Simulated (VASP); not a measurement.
## GaO2: relaxation of cell and atoms with PBE

Crystal: GaO2.

```xyz
6
Lattice="3.6179 0.0000 0.0000 0.0000 4.7448 0.0000 -2.9922 0.0000 4.7761" Properties=species:S:1:pos:R:3 pbc="T T T"
Ga   -1.4961    2.3724    2.3881
Ga    0.0000    0.0000    0.0000
O    -1.4811    0.9462    3.8085
O     0.6108    3.3185    3.3556
O     0.0150    1.4262    1.4205
O     2.1069    3.7986    0.9676
```

The cell was built by a generator and needn't be a form met in nature.

```json
{
 "Program": "VASP 6.6.1",
 "Task": "relaxation of cell and atoms",
 "Functional": "PBE",
 "Potentials or basis": "VASP PAW PBE potentials, release 64 (Ga_d, O)",
 "Cutoff": "600 eV",
 "k mesh": "7 × 5 × 5",
 "Occupations": "gaussian, width 0.05 eV",
 "Spin": "no spin polarisation",
 "Further INCAR settings": "ALGO = Normal; EDIFF = 1e-06; IBRION = 2; EDIFFG = -0.01; NSW = 60; ISIF = 3"
}
```

```json
{
 "Relaxed volume": "10.48 Å³/atom",
 "Relaxed cell": "a = 3.032 Å, b = 4.974 Å, c = 4.731 Å, α = 90.00°, β = 118.17°, γ = 90.00°",
 "Space group after relaxing (to 0.05 Å)": "P2_1/c (No. 14)",
 "Energy gained by relaxing": "337.0 meV/atom",
 "Ionic steps": "59",
 "Pressure after relaxing": "0.0 GPa",
 "Largest force after relaxing": "0.009 eV/Å",
 "Band gap on the k mesh": "none (metal or under the smearing width)"
}
```

Forces in eV/Å, atoms in the order of the input:
```
Ga   0.000  0.000  0.000
Ga   0.000  0.000  0.000
O   -0.003 -0.008 -0.001
O    0.003 -0.008  0.001
O   -0.003  0.008 -0.001
O    0.003  0.008  0.001
```

Stress tensor (GPa, compression positive):
```
 0.04  0.00 -0.03
 0.00  0.09  0.00
-0.03  0.00 -0.02
```

The path:
```
step  energy change (eV)  largest force (eV/Å)  pressure (GPa)  volume (Å³)
   1              0.0000                0.1882          -18.78        81.99
   3             -1.0818                0.9659            0.72        67.63
   5             -1.6878                0.5552            9.61        61.49
   7             -1.8217                0.2538            1.04        64.35
   9             -1.8575                0.0934           -0.98        64.97
  11             -1.8595                0.0472            0.14        64.54
  13             -1.8601                0.0149           -0.06        64.64
  15             -1.8603                0.0081            0.10        64.59
  17             -1.8604                0.0053            0.09        64.55
  19             -1.8607                0.0221           -0.06        64.62
  21             -1.8611                0.0572           -0.49        64.76
  23             -1.8612                0.0595           -0.51        64.76
  25             -1.8618                0.0696           -0.59        64.77
  27             -1.8639                0.1059           -1.03        64.80
  29             -1.8678                0.1399           -1.60        64.78
  31             -1.8683                0.1531           -1.74        64.74
  33             -1.8688                0.1474           -1.53        64.74
  35             -1.8724                0.1348           -1.31        64.59
  37             -1.8836                0.1025           -0.03        63.97
  39             -1.8938                0.1610            1.82        63.08
  41             -1.9183                0.3240            1.74        62.55
  43             -1.9499                0.2512           -1.47        63.44
  45             -1.9654                0.2171           -0.92        63.13
  47             -1.9780                0.1783            0.35        62.67
  49             -2.0029                0.1575           -0.48        63.29
  51             -2.0137                0.1210            1.13        62.73
  53             -2.0183                0.0779           -0.50        63.24
  55             -2.0217                0.0326            0.13        62.93
  57             -2.0221                0.0076           -0.27        62.99
  59             -2.0222                0.0087            0.04        62.88
```

Final structure:
```xyz
6
Lattice="3.0302 0.0000 0.0930 0.0000 4.9738 0.0000 -2.3604 0.0000 4.0996" Properties=species:S:1:pos:R:3 pbc="T T T"
Ga   -1.1802    2.4869    2.0498
Ga    0.0000    0.0000    0.0000
O    -0.8858    1.0781    3.3956
O     0.3754    3.5650    2.8468
O     0.2944    1.4088    1.3458
O     1.5556    3.8957    0.7970
```

Levels at points of the mesh, in eV from the Fermi level:
```
           k point  band 23  band 24  band 25  band 26  band 27  band 28
(0.00, 0.00, 0.00)    -0.94    -0.78     0.55     0.72     3.01     8.03
```

It took 47 min on 1 thread of Intel(R) Xeon(R) 6975P-C (Granite Rapids), with other jobs on the host, peak memory 0.34 GiB.

Caveat: the volume moved by over 15 % at a fixed basis, so the end points are rough.
